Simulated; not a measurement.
This BaPt4I structure is the end of a relaxation. The cell was found from a structure generator's guess, not taken from experiment.

Computed with DFT PBE, scalar-relativistic, plane waves, PAW. Cutoff 420 eV, Γ-centred mesh, Gaussian smearing, no spin polarisation.

```xyz
6
Lattice="5.0274 0.0000 0.0000 0.0000 5.0274 0.0000 0.0000 0.0000 6.2893" Properties=species:S:1:pos:R:3 pbc="T T T"
Ba    0.0000    0.0000    4.0810
Pt    2.5137    2.5137    2.1084
Pt    2.5137    0.0000    1.4932
Pt    0.0000    2.5137    1.4932
Pt    0.0000    0.0000    0.9931
I     2.5137    2.5137    4.9775
```

The zero of energy is the elements' standard structures at the same level; no fitted shifts are applied.

Q: Find its symmetry and describe it.

A: P4mm (No. 99). Conventional cell: a = 5.027 Å, c = 6.289 Å. Ba is surrounded by 2 Pt at 3.09–3.20 Å, 4 Pt at 3.61 Å and 4 I at 3.67 Å; around Pt on a site of symmetry 4mm lie 4 Pt at 2.59 Å and 1 I at 2.87 Å; Pt on a site of symmetry 2mm is surrounded by 4 Pt at 2.56–2.59 Å, 4 Pt at 3.55 Å and 2 Ba at 3.61 Å; I is surrounded by 1 Pt at 2.87 Å, 1 Pt at 3.42 Å and 4 Ba at 3.67 Å; 1 more site not described.

Q: What is its formation energy per atom?

A: −0.22 eV/atom.

Q: Is it a metal?

A: Yes, bands cross the Fermi level on the 6×6×6 mesh.

The last run used a 6×6×6 mesh for its 6-atom cell and Gaussian smearing of 0.10 eV. These runs have no spin–orbit coupling, which can matter for I and Pt. The cell is a metal run without spin; a magnetic state may lie lower. The reference form of I is held partly by dispersion forces, which this level lacks. A structure relaxed within its symmetry needn't be a true minimum. Another cell of the same search, in P-6m2, lies 83 meV/atom lower, so this cell isn't the stable form at this level.

Cost: 4 of the runs behind this (PBE cell relaxation; inputs of 6 atoms) needed 98 s to 4 min of wall time each, on one thread of Arm Neoverse V2. Launch command: `dft run input.yaml --threads 1 --pin off --max-ram 2560MiB --backend cpu --events-out ev --progress --plain --runs-dir out`. The hosts were shared, and the program was a development build.
